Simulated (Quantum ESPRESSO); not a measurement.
# MoS2 in Quantum ESPRESSO: phonons with PBEsol

Aim: the phonons of MoS2 with PBEsol.

Everything below comes from runs of Quantum ESPRESSO 7.5. Logs are shortened: lines on timing, memory, paths and dates and some standing lists are left out, and cuts for length are marked.

## Step 1: The structure

The cell holds a slab with vacuum, 3 atoms: a = 3.192 Å, b = 3.159 Å, c = 20.000 Å, α = 90.00°, β = 90.00°, γ = 120.34°.

## Step 2: Phonons, PBEsol

File pw.in:

```
&CONTROL
  calculation = 'scf'
  prefix = 'pwscf'
  outdir = './tmp'
  pseudo_dir = './pseudo'
  tprnfor = .true.
  tstress = .true.
  disk_io = 'low'
/
&SYSTEM
  ibrav = 0
  celldm(1) = 8
  nat = 3
  ntyp = 2
  ecutwfc = 80
  nbnd = 20
  occupations = 'smearing'
  smearing = 'gaussian'
  degauss = 0.00499791
/
&ELECTRONS
  conv_thr = 6d-10
  electron_maxstep = 120
  mixing_beta = 0.5
/
ATOMIC_SPECIES
Mo    95.9500 Mo.upf
S     32.0600 S.upf
CELL_PARAMETERS alat
  0.7539062374195   0.0000000000000   0.0000000000000
 -0.3769531187097   0.6440457588596   0.0000000000000
  0.0000000000000   0.0000000000000   4.7243153115644
ATOMIC_POSITIONS crystal
Mo     0.3333333333    0.6666666667    0.5000000000
S      0.6666666667    0.3333333333    0.5782500000
S      0.6666666667    0.3333333333    0.4217500000
K_POINTS automatic
12 12 1 0 0 0
```

File relax.in:

```
&CONTROL
  calculation = 'relax'
  prefix = 'pwscf'
  outdir = './tmp'
  pseudo_dir = './pseudo'
  tprnfor = .true.
  tstress = .true.
  disk_io = 'low'
  nstep = 40
  forc_conv_thr = 0.0001
  etot_conv_thr = 1d-06
/
&SYSTEM
  ibrav = 0
  celldm(1) = 8
  nat = 3
  ntyp = 2
  ecutwfc = 80
  nbnd = 20
  occupations = 'smearing'
  smearing = 'gaussian'
  degauss = 0.00499791
/
&ELECTRONS
  conv_thr = 6d-10
  electron_maxstep = 120
  mixing_beta = 0.5
/
&IONS
  ion_dynamics = 'bfgs'
/
ATOMIC_SPECIES
Mo    95.9500 Mo.upf
S     32.0600 S.upf
CELL_PARAMETERS alat
  0.7539062374195   0.0000000000000   0.0000000000000
 -0.3769531187097   0.6440457588596   0.0000000000000
  0.0000000000000   0.0000000000000   4.7243153115644
ATOMIC_POSITIONS crystal
Mo     0.3333333333    0.6666666667    0.5000000000
S      0.6666666667    0.3333333333    0.5782500000
S      0.6666666667    0.3333333333    0.4217500000
K_POINTS automatic
12 12 1 0 0 0
```

File scf2.in:

```
&CONTROL
  calculation = 'scf'
  prefix = 'pwscf'
  outdir = './tmp'
  pseudo_dir = './pseudo'
  tprnfor = .true.
  tstress = .true.
  disk_io = 'low'
/
&SYSTEM
  ibrav = 0
  celldm(1) = 8
  nat = 3
  ntyp = 2
  ecutwfc = 80
  nbnd = 20
  occupations = 'fixed'
/
&ELECTRONS
  conv_thr = 1d-13
  electron_maxstep = 120
  mixing_beta = 0.5
  startingpot = 'file'
  startingwfc = 'file'
/
ATOMIC_SPECIES
Mo    95.9500 Mo.upf
S     32.0600 S.upf
CELL_PARAMETERS alat
  0.7539062374195  -0.0000000000000   0.0000000000000
 -0.3769531187097   0.6440457588507   0.0000000000000
  0.0000000000000   0.0000000000000   4.7243153115644
ATOMIC_POSITIONS crystal
Mo     0.3327723119    0.6655446239    0.5000000000
S      0.6669471773    0.3338943547    0.5774340750
S      0.6669471773    0.3338943547    0.4225659250
K_POINTS automatic
12 12 1 0 0 0
```

File ph.in:

```
phonons of MoS2
&INPUTPH
  prefix = 'pwscf'
  outdir = './tmp'
  tr2_ph = 1d-18
  fildyn = 'dyn'
  niter_ph = 90
  alpha_mix(1) = 0.7
  epsil = .true.
/
0.0000000000 0.0000000000 0.0000000000
```

File dynmat.in:

```
&INPUT
  fildyn = 'dyn'
  asr = 'crystal'
  lperm = .true.
  filout = 'dynmat.disp'
  fileig = 'dynmat.eig'
/
```

File dynmat_lo.in:

```
&INPUT
  fildyn = 'dyn'
  asr = 'crystal'
  filout = 'dynmat_lo.disp'
  fileig = 'dynmat_lo.eig'
  q(1) = 0
  q(2) = 0
  q(3) = 1
/
```

Potentials or basis: PseudoDojo 0.4.1 SR PBEsol standard.

On the command line:

```console
OMP_NUM_THREADS=1 mpirun -n 4 pw.x -nk 2 -in pw.in > pw.out
OMP_NUM_THREADS=1 mpirun -n 4 pw.x -nk 2 -in relax.in > relax.out
OMP_NUM_THREADS=1 mpirun -n 4 pw.x -nk 2 -in scf2.in > scf2.out
OMP_NUM_THREADS=1 mpirun -n 4 ph.x -nk 2 -in ph.in > ph.out
OMP_NUM_THREADS=1 mpirun -n 1 dynmat.x -in dynmat.in > dynmat.out
OMP_NUM_THREADS=1 mpirun -n 1 dynmat.x -in dynmat_lo.in > dynmat_lo.out
```

pw.out:

```text
This program is part of the open-source Quantum ESPRESSO suite
     for quantum simulation of materials; please cite
[... 6 lines left out ...]
     using ibrav=0 with symmetry is DISCOURAGED, use correct ibrav instead

     K-points division:     npool     =       2
     Subspace diagonalization in iterative solution of the eigenvalue problem:
     a serial algorithm will be used

     --------------------
     sticks:   dense  smooth     PW     G-vecs:    dense   smooth      PW
     Min         392     392    115                56662    56662    8897
     Max         393     393    116                56681    56681    8898
     Sum         785     785    231               113343   113343   17795

     Using Slab Decomposition

     bravais-lattice index     =            0
     lattice parameter (alat)  =       8.0000  a.u.
     unit-cell volume          =    1174.4726 (a.u.)^3
     number of atoms/cell      =            3
     number of atomic types    =            2
     number of electrons       =        26.00
     number of Kohn-Sham states=           20
     kinetic-energy cutoff     =      80.0000  Ry
     charge density cutoff     =     320.0000  Ry
     scf convergence threshold =      6.0E-10
     mixing beta               =       0.5000
     number of iterations used =            8  plain     mixing
     Exchange-correlation= PBESOL
                           (   1   4  10   8   0   0   0)

     celldm(1)=   8.000000  celldm(2)=   0.000000  celldm(3)=   0.000000
     celldm(4)=   0.000000  celldm(5)=   0.000000  celldm(6)=   0.000000

     crystal axes: (cart. coord. in units of alat)
               a(1) = (   0.753906   0.000000   0.000000 )
               a(2) = (  -0.376953   0.644046   0.000000 )
               a(3) = (   0.000000   0.000000   4.724315 )

     reciprocal axes: (cart. coord. in units 2 pi/alat)
               b(1) = (  1.326425  0.776342 -0.000000 )
               b(2) = (  0.000000  1.552685  0.000000 )
               b(3) = (  0.000000 -0.000000  0.211671 )

     PseudoPot. # 1 for Mo read from file:
     Mo.upf
     Pseudo is Norm-conserving + core correction, Zval = 14.0
     Generated using ONCVPSP code by D. R. Hamann
     Using radial grid of 1640 points,  6 beta functions with:
                l(1) =   0
                l(2) =   0
                l(3) =   1
                l(4) =   1
                l(5) =   2
                l(6) =   2

     PseudoPot. # 2 for S  read from file:
     S.upf
     Pseudo is Norm-conserving + core correction, Zval =  6.0
     Generated using ONCVPSP code by D. R. Hamann
     Using radial grid of 1146 points,  6 beta functions with:
                l(1) =   0
                l(2) =   0
                l(3) =   1
                l(4) =   1
                l(5) =   2
                l(6) =   2

     atomic species   valence    mass     pseudopotential
     Mo               14.00    95.95000     Mo( 1.00)
     S                 6.00    32.06000     S ( 1.00)

      4 Sym. Ops. (no inversion) found

   Cartesian axes

     site n.     atom                  positions (alat units)
         1        Mo     tau(   1) = (  -0.0000000   0.4293638   2.3621577  )
         2        S      tau(   2) = (   0.3769531   0.2146819   2.7318353  )
         3        S      tau(   3) = (   0.3769531   0.2146819   1.9924800  )

     number of k points=    43  Gaussian smearing, width (Ry)=  0.0050
                       cart. coord. in units 2pi/alat
        k(    1) = (   0.0000000   0.0000000   0.0000000), wk =   0.0138889
        k(    2) = (   0.0000000   0.1293904   0.0000000), wk =   0.0277778
        k(    3) = (   0.0000000   0.2587808   0.0000000), wk =   0.0277778
        k(    4) = (   0.0000000   0.3881712   0.0000000), wk =   0.0277778
        k(    5) = (   0.0000000   0.5175616   0.0000000), wk =   0.0277778
        k(    6) = (   0.0000000   0.6469520   0.0000000), wk =   0.0277778
[... 35 lines left out ...]
        k(   42) = (  -0.6632124  -0.1293904   0.0000000), wk =   0.0555556
        k(   43) = (  -0.6632124   0.0000000   0.0000000), wk =   0.0277778

     Dense  grid:   113343 G-vectors     FFT dimensions: (  36,  36, 216)

     Initial potential from superposition of free atoms

     starting charge      25.9986, renormalised to      26.0000

     negative rho (up, down):  2.816E-05 0.000E+00
     Starting wfcs are   18 randomized atomic wfcs +    2 random wfcs

     Self-consistent Calculation

     iteration #  1     ecut=    80.00 Ry     beta= 0.50
     Davidson diagonalization with overlap
     ethr =  1.00E-02,  avg # of iterations =  5.7

     negative rho (up, down):  8.323E-06 0.000E+00

     total energy              =    -184.65671718 Ry
     estimated scf accuracy    <       0.42336512 Ry

     iteration #  2     ecut=    80.00 Ry     beta= 0.50
     Davidson diagonalization with overlap
     ethr =  1.63E-03,  avg # of iterations =  2.0

     negative rho (up, down):  6.535E-06 0.000E+00

     total energy              =    -184.59829767 Ry
     estimated scf accuracy    <       1.49758234 Ry

     iteration #  3     ecut=    80.00 Ry     beta= 0.50
     Davidson diagonalization with overlap
     ethr =  1.63E-03,  avg # of iterations =  2.1

     negative rho (up, down):  2.204E-06 0.000E+00

     total energy              =    -184.82673039 Ry
     estimated scf accuracy    <       0.04215018 Ry

     iteration #  4     ecut=    80.00 Ry     beta= 0.50
     Davidson diagonalization with overlap
     ethr =  1.62E-04,  avg # of iterations =  5.4

     total energy              =    -184.83031183 Ry
     estimated scf accuracy    <       0.00188107 Ry

     iteration #  5     ecut=    80.00 Ry     beta= 0.50
     Davidson diagonalization with overlap
     ethr =  7.23E-06,  avg # of iterations =  6.3

     negative rho (up, down):  3.204E-08 0.000E+00

     total energy              =    -184.83061619 Ry
     estimated scf accuracy    <       0.00053534 Ry

     iteration #  6     ecut=    80.00 Ry     beta= 0.50
     Davidson diagonalization with overlap
     ethr =  2.06E-06,  avg # of iterations =  2.6

     total energy              =    -184.83069902 Ry
     estimated scf accuracy    <       0.00000972 Ry

     iteration #  7     ecut=    80.00 Ry     beta= 0.50
     Davidson diagonalization with overlap
     ethr =  3.74E-08,  avg # of iterations =  2.8

     total energy              =    -184.83070213 Ry
     estimated scf accuracy    <       0.00000024 Ry

     iteration #  8     ecut=    80.00 Ry     beta= 0.50
     Davidson diagonalization with overlap
     ethr =  9.10E-10,  avg # of iterations =  3.9

     total energy              =    -184.83070227 Ry
     estimated scf accuracy    <       0.00000016 Ry

     iteration #  9     ecut=    80.00 Ry     beta= 0.50
     Davidson diagonalization with overlap
     ethr =  6.20E-10,  avg # of iterations =  2.0

     total energy              =    -184.83070228 Ry
     estimated scf accuracy    <       0.00000002 Ry

     iteration # 10     ecut=    80.00 Ry     beta= 0.50
     Davidson diagonalization with overlap
     ethr =  5.80E-11,  avg # of iterations =  2.0

     total energy              =    -184.83070229 Ry
     estimated scf accuracy    <          6.1E-09 Ry

     iteration # 11     ecut=    80.00 Ry     beta= 0.50
     Davidson diagonalization with overlap
     ethr =  2.35E-11,  avg # of iterations =  1.0

     End of self-consistent calculation

          k = 0.0000 0.0000 0.0000 ( 14309 PWs)   bands (ev):

   -61.7382 -35.9204 -35.6967 -35.6760 -15.0830 -13.7640  -6.6381  -3.6451
    -3.4881  -2.7759  -2.4694  -2.4177  -1.0126   1.7679   1.8867   2.0328
     2.1354   4.5215   4.7624   5.2074

          k = 0.0000 0.1294 0.0000 ( 14261 PWs)   bands (ev):

   -61.7354 -35.9150 -35.7036 -35.7032 -14.9761 -13.7190  -6.5165  -3.7327
    -3.5334  -3.2420  -2.6447  -2.1070  -1.0575   1.7258   1.8436   1.9101
     1.9576   4.7108   4.9005   5.5316

          k = 0.0000 0.2588 0.0000 ( 14239 PWs)   bands (ev):

   -61.7278 -35.9001 -35.7784 -35.7209 -14.6721 -13.5908  -6.2113  -4.2870
    -3.8896  -3.2230  -3.0541  -2.0221  -1.2749   1.3755   1.6294   1.6335
     2.3862   5.1371   5.3023   6.0199

          k = 0.0000 0.3882 0.0000 ( 14199 PWs)   bands (ev):

   -61.7174 -35.8797 -35.8792 -35.7450 -14.2213 -13.4016  -5.9965  -4.7470
    -4.5574  -3.5091  -2.7908  -2.2813  -1.7014   1.2207   1.3618   1.9446
     2.8195   5.7291   5.9254   6.6299

          k = 0.0000 0.5176 0.0000 ( 14205 PWs)   bands (ev):

   -61.7070 -35.9784 -35.8592 -35.7689 -13.7140 -13.1922  -6.2507  -5.1854
    -4.8408  -3.8899  -2.5871  -2.3657  -1.9517   1.2405   1.3864   2.4266
     3.1254   6.3310   6.5716   6.8747

          k = 0.0000 0.6470 0.0000 ( 14202 PWs)   bands (ev):

   -61.6994 -36.0501 -35.8442 -35.7864 -13.2899 -13.0227  -6.6331  -5.6509
    -4.9588  -4.1365  -2.7744  -2.0796  -1.7634   1.2780   1.6744   2.7721
     3.2870   5.7047   6.7110   6.9504

          k = 0.0000-0.7763 0.0000 ( 14138 PWs)   bands (ev):

   -61.6966 -36.0761 -35.8387 -35.7928 -13.1191 -12.9564  -6.7963  -5.8243
    -5.0470  -4.2213  -2.8329  -1.9850  -1.5851   1.3281   1.8422   2.8781
     3.3352   5.1782   6.7523   7.2007

          k = 0.1105 0.0647 0.0000 ( 14279 PWs)   bands (ev):

   -61.7356 -35.9152 -35.7201 -35.6851 -14.9788 -13.7211  -6.5193  -3.8442
    -3.4102  -3.2575  -2.5959  -2.1357  -1.0625   1.6596   1.7612   1.9983
     2.0391   4.7087   4.8975   5.5293
[... 157 lines left out ...]
          k = 0.5527 0.4529 0.0000 ( 14133 PWs)   bands (ev):

   -61.6989 -36.0644 -35.8422 -35.7844 -13.1736 -12.9949  -6.6773  -5.8447
    -5.0099  -4.1188  -2.8122  -2.4191  -1.4921   1.3231   1.8391   2.8570
     3.2508   5.3571   7.2771   7.4795

          k = 0.5527 0.5823 0.0000 ( 14145 PWs)   bands (ev):

   -61.6965 -36.0459 -35.8375 -35.8326 -13.0414 -12.9214  -6.4150  -6.0966
    -4.9467  -4.1041  -3.3106  -2.8693  -1.2915   1.1997   2.1038   2.5237
     3.4601   5.5132   8.1207   8.1691

          k = 0.5527 0.7116 0.0000 ( 14154 PWs)   bands (ev):

   -61.6951 -36.0089 -35.8872 -35.8347 -12.9701 -12.8728  -6.2774  -5.9964
    -4.8166  -4.1999  -4.0152  -2.9528  -1.1614   0.9615   2.1614   2.3268
     3.8031   6.0182   7.2021   8.3132

          k = 0.5527-0.1941 0.0000 ( 14204 PWs)   bands (ev):

   -61.7041 -36.0165 -35.8525 -35.7715 -13.4815 -13.1151  -6.3889  -5.4941
    -4.8875  -4.0499  -2.6216  -2.6018  -1.6767   1.2372   1.5480   2.5395
     3.2767   6.2567   6.9482   6.9574

          k = 0.5527-0.0647 0.0000 ( 14190 PWs)   bands (ev):

   -61.7056 -35.9785 -35.8552 -35.7940 -13.5665 -13.1398  -6.1121  -5.3594
    -4.7074  -4.2543  -3.2509  -2.3254  -1.6677   1.1136   1.5713   2.0813
     3.4300   6.7050   7.0014   7.2627

          k =-0.6632-0.3882 0.0000 ( 14116 PWs)   bands (ev):

   -61.6991 -36.0778 -35.8424 -35.7688 -13.1700 -13.0036  -6.8154  -5.8125
    -5.0705  -4.0892  -2.8678  -1.8584  -1.6412   1.3144   1.8256   2.8971
     3.3948   5.1080   6.8521   7.2503

          k =-0.6632-0.2588 0.0000 ( 14177 PWs)   bands (ev):

   -61.6991 -36.0629 -35.8424 -35.7844 -13.1784 -12.9977  -6.6679  -5.8426
    -5.0108  -4.1063  -2.8258  -2.4445  -1.4593   1.3214   1.8031   2.9332
     3.1751   5.3761   7.2876   7.4652

          k =-0.6632-0.1294 0.0000 ( 14168 PWs)   bands (ev):

   -61.6991 -36.0264 -35.8425 -35.8224 -13.1950 -12.9858  -6.3206  -5.8974
    -4.8223  -4.1663  -3.3490  -2.7012  -1.4341   1.2595   1.8136   2.4012
     3.4724   6.0173   7.6438   7.6864

          k =-0.6632 0.0000 0.0000 ( 14179 PWs)   bands (ev):

   -61.6991 -36.0017 -35.8478 -35.8425 -13.2031 -12.9798  -6.1094  -5.9225
    -4.5680  -4.2056  -3.9510  -2.6210  -1.4506   1.2082   1.8335   2.1415
     3.6498   6.5549   7.3531   7.7282

     the Fermi energy is     0.3153 ev

!    total energy              =    -184.83070229 Ry
     estimated scf accuracy    <          2.4E-10 Ry
     smearing contrib. (-TS)   =      -0.00000000 Ry
     internal energy E=F+TS    =    -184.83070229 Ry

     The total energy is F=E-TS. E is the sum of the following terms:
     one-electron contribution =   -1124.77433647 Ry
     hartree contribution      =     562.71667541 Ry
     xc contribution           =     -33.10893094 Ry
     ewald contribution        =     410.33588971 Ry

     convergence has been achieved in  11 iterations

     Forces acting on atoms (cartesian axes, Ry/au):

     atom    1 type  1   force =     0.00000000   -0.00327312    0.00000000
     atom    2 type  2   force =     0.00000000    0.00163656   -0.01198998
     atom    3 type  2   force =     0.00000000    0.00163656    0.01198998

     Total force =     0.017424     Total SCF correction =     0.000035

     Computing stress (Cartesian axis) and pressure

          total   stress  (Ry/bohr**3)                   (kbar)     P=      -10.09
  -0.00009770   0.00000000   0.00000000          -14.37        0.00        0.00
   0.00000000  -0.00004743  -0.00000000            0.00       -6.98       -0.00
   0.00000000   0.00000000  -0.00006061            0.00        0.00       -8.92

=------------------------------------------------------------------------------=
   JOB DONE.
=------------------------------------------------------------------------------=
```

Run time: 79 min. Hardware: 4 MPI ranks of Intel Xeon Platinum 8375C at 2.90GHz (Ice Lake), shared host; peak memory 0.6 GiB.

What came out:

```yaml
Free_energy: -2514.7551 eV
Band_gap_on_the_k_mesh: 1.65 eV, indirect (least direct gap 1.70 eV)
Electronic_dielectric_tensor_diagonal: 5.33, 5.27, 1.34
Born_charges_mean_of_the_diagonal: Mo -0.76; S +0.38 e
Highest_phonon_frequency_at_Γ_LO-TO_splitting_left_out: 468 cm⁻¹
Static_dielectric_tensor_diagonal: 5.38, 5.34, 1.34
```

Forces in eV/Å, atoms in the order of the input:
```
Mo   0.000  0.002  0.000
S    0.000 -0.001  0.000
S    0.000 -0.001  0.000
```

Stress tensor (GPa, compression positive):
```
-1.11  0.00  0.00
 0.00 -0.43  0.00
 0.00  0.00  0.00
```

Step by step:
```csv
step,energy change (eV),largest force (eV/Å),pressure (GPa)
1,0.0000,0.3111,-1.01
2,-0.0033,0.1909,-0.82
3,-0.0051,0.0572,-0.60
4,-0.0053,0.0067,-0.51
5,-0.0053,0.0024,-0.51
```

Final structure:
```
CELL_PARAMETERS angstrom
3.19160 0.00000 0.00000
-1.59580 2.72651 0.00000
0.00000 0.00000 20.00000
ATOMIC_POSITIONS crystal
Mo 0.33277 0.66554 0.50000
S 0.66695 0.33389 0.57743
S 0.66695 0.33389 0.42257
```

Levels at points of the mesh, in eV from the valence-band top:
| k point | band 10 | band 11 | band 12 | band 13 | band 14 | band 15 | band 16 | band 17 |
| --- | --- | --- | --- | --- | --- | --- | --- | --- |
| (0.00, 0.00, 0.00) | -1.78 | -1.61 | -1.52 | 0.00 | 2.75 | 2.83 | 3.03 | 3.15 |
| (0.00, -0.50, 0.00) | -3.35 | -1.83 | -1.08 | -0.62 | 2.27 | 2.80 | 3.86 | 4.37 |
| (-0.50, 0.00, 0.00) | -3.20 | -1.88 | -0.95 | -0.69 | 2.25 | 2.79 | 3.91 | 4.41 |

Phonon frequencies in cm⁻¹ (negative: imaginary):
```
              q point                     frequencies
(0.000, 0.000, 0.000)  -1 1 1 282 284 381 384 406 468
```

Electronic dielectric tensor:
```
5.33 0.00 0.00
0.00 5.27 0.00
0.00 0.00 1.34
```

Born effective charge tensors (e):
atom 1, Mo
```
-1.02  0.00  0.00
 0.00 -1.16  0.00
 0.00  0.00 -0.11
```
atom 2, S
```
 0.51  0.00  0.00
 0.00  0.58 -0.02
 0.00  0.00  0.06
```
atom 3, S
```
0.51 0.00 0.00
0.00 0.58 0.02
0.00 0.00 0.06
```

Optical modes at Γ, degenerate ones joined, polar ones without the macroscopic field:
```
cm⁻¹  components  symmetry     active in  IR intensity, summed ((D/Å)²/amu)
 282           1        A2         Raman                               0.00
 284           1        B2  IR and Raman                               0.00
 381           1        B1  IR and Raman                               0.62
 384           1        A1  IR and Raman                               0.80
 406           1        A1  IR and Raman                               0.01
 468           1        B2  IR and Raman                               0.01
```

Static dielectric tensor, electrons and zone-centre modes:
```
5.38 0.00 0.00
0.00 5.34 0.00
0.00 0.00 1.34
```

Caveat: the mesh is thin for the dielectric tensor, Born charges and intensities, which usually come out too large; on a mesh that holds Γ this program's dielectric tensor can be off by some percent beyond the error of the mesh.
